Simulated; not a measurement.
# LuSe (rocksalt): a single-point run

Aim: a sound single-point run of LuSe (rocksalt). The structure is shown as the input types it.

Computed with an electronic-structure code (DFT PBE, spin-orbit coupling, plane waves, PAW, unless a step's input says otherwise).

2 further runs of the same task are left out: 1 that didn't finish, 1 set aside as unsound or not needed.

### Step 1. The system as given

Symmetry: Fm-3m, No. 225, cubic system. Conventional cell: a = 10.648 Å, b = 10.648 Å, c = 10.648 Å, α = 90.00°, β = 90.00°, γ = 90.00°.

Coordinates:

```cif
data_structure
_symmetry_space_group_name_H-M 'P 1'
_symmetry_Int_Tables_number 1
_cell_length_a 7.5291
_cell_length_b 7.5291
_cell_length_c 7.5291
_cell_angle_alpha 60.000
_cell_angle_beta 60.000
_cell_angle_gamma 60.000
_cell_volume 301.80
loop_
_atom_site_label
_atom_site_type_symbol
_atom_site_fract_x
_atom_site_fract_y
_atom_site_fract_z
_atom_site_occupancy
Lu1 Lu 0.50000 0.50000 0.50000 1
Se1 Se 0.00000 0.00000 0.00000 1
```

### Step 2. Input and run

Input file input.yaml:

```yaml
crystal:
  lattice:
    - [0.0, 5.32389816, 5.32389816]
    - [5.32389816, 0.0, 5.32389816]
    - [5.32389816, 5.32389816, 0.0]
  atoms:
    - { symbol: Lu, position: [0.5, 0.5, 0.5] }
    - { symbol: Se, position: [0.0, 0.0, 0.0] }
basis:
  ecutwfc: 420
  ecutrho_ratio: 4
kpoints:
  mp_grid: { grid: [10, 10, 10] }
hamiltonian:
  xc: pbe
scf:
  occupations: { method: gaussian, width: 0.05 }
  max_iter: 50
output:
  forces: true
  stress: true
magnetization:
  noncollinear: true
  spin_orbit: true
```

Launch:

```
> dft run input.yaml --threads 4 --pin off --max-ram 8192MiB --backend cpu --events-out ev --progress --plain --runs-dir out
```

Q: Will this input give a usable result? If not, why, and what should change?

The run converged and reported no error. That alone doesn't make the input a sound one.

Lengths in bohr were typed where ångström are read, so every distance is 1.89 times too long and the bonds are broken. The shortest distance in the input is 5.32 Å, between atoms 1 (Lu) and 2 (Se).

What to do: divide the lengths by 1.8897.

One of the runs behind this, the PBE single point with spin-orbit coupling (2 atoms in its input), took 18 s of wall time on 4 threads of AMD EPYC (Zen 3), with a peak memory of 0.7 GiB. The host was shared, and the program was a development build.
